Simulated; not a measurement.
All numbers below come from DFT PBE, scalar-relativistic, plane waves, PAW. All cells share a 420 eV cutoff and Γ-centred k meshes spaced at most about 0.3 Å⁻¹ (about 0.25 or finer for metals, 2π included). No spin polarisation.

These are static total energies at zero pressure.

Task: Order these relaxed structures of Hf2Ge3 by energy, lowest first, with the energy over the lowest of them.
A. Space group Pn-3m (No. 224), cubic, a = 6.283 Å. Around Hf lie 6 Ge at 2.72 Å; Ge has 4 Hf at 2.72 Å and 4 Ge at 3.14 Å.
B. Space group Pm-3m (No. 221), cubic, a = 5.023 Å. Around Hf on its first site lie 6 Ge at 2.51 Å; Hf on its second site has 12 Ge at 3.55 Å; Ge has 2 Hf at 2.51 Å, 4 Hf at 3.55 Å and 8 Ge at 3.55 Å.

Result: A (0 meV/atom), B (466 meV/atom). Counting Ge atoms around Hf (those within 1.25 times the shortest such distance or 1.15 times the sum of covalent radii; the shortest distance is added where it is long for a bond; a slash parts the counts of unlike sites): A has Hf 6; B has Hf 6/12 from 3.6 Å. Both come from invented guesses. The lowest form computed isn't among them: it has space group P6/mmm (No. 191), 25.5 Å³/atom and lies 0.39 eV/atom below the best shown. Even the lowest of the cells shown lies +0.22 eV/atom against the elements.

Spin–orbit coupling, which can matter for Hf, is left out. Cells relaxed within their symmetry can be saddle points. Some candidate types were left out of the draw beforehand, so a known form may be missing.
